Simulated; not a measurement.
## Notes on Pt3Pb

```
CELL_PARAMETERS angstrom
4.14760 -0.01219 -4.02249
-0.02852 4.05266 -0.01632
4.12610 -0.04484 4.00099
ATOMIC_POSITIONS crystal
Pb 0.01201 0.98576 0.02785
Pb 0.48687 0.99737 0.53246
Pt 0.26541 0.46722 0.78003
Pt 0.77322 0.46764 0.23674
Pt 0.98523 0.97931 0.49962
Pt 0.49554 0.01726 0.99314
Pt 0.23803 0.53055 0.24650
Pt 0.71123 0.52876 0.73626
```

Method: r2SCAN, no spin polarisation; PAW, plane waves to 500 eV, 3×5×3 (shifted by 0.5, 0, 0.5 steps) mesh, gaussian occupations (width 0.072 eV), atoms fixed.

(1) Give the Bader charges.

(2) Is it stable against the elements?

(3) What does the stress say?

(4) Is there a gap?

Origin: a strained cell with displaced atoms, so it need not be a known compound. Caveats: the k mesh is coarse if the cell is a metal; atoms or cell far from equilibrium.

Results:

(1) Bader charges in e: Pt -0.34 to -0.30, Pb +0.97. In the mean Pb gives up most and Pt takes most, against the order of Pauling's electronegativities.

(2) 0.08 eV an atom against the elements' usual phases (free molecules for gases, crystals otherwise, with no correction for O₂ or N₂), so at this geometry it isn't bound against them. Relaxing would lower it.

(3) The pressure is 13.5 GPa (compression positive), so with the atoms held at these fractions the cell would first expand; the forces are large, so a full relaxation may end otherwise. The principal stresses 10.5, 13.3, 16.7 GPa differ, so its shape would change too.

(4) It is a metal on this mesh, though the bands barely overlap, with about 0.88 states/eV a cell as the mean within 0.25 eV of the Fermi level, mostly Pt d (79 %) and Pb p (14 %).

Run time: the run behind this (8 atoms in its input) needed 2.5 min (wall time) on 2 threads (processor not recorded). The program was a development build.
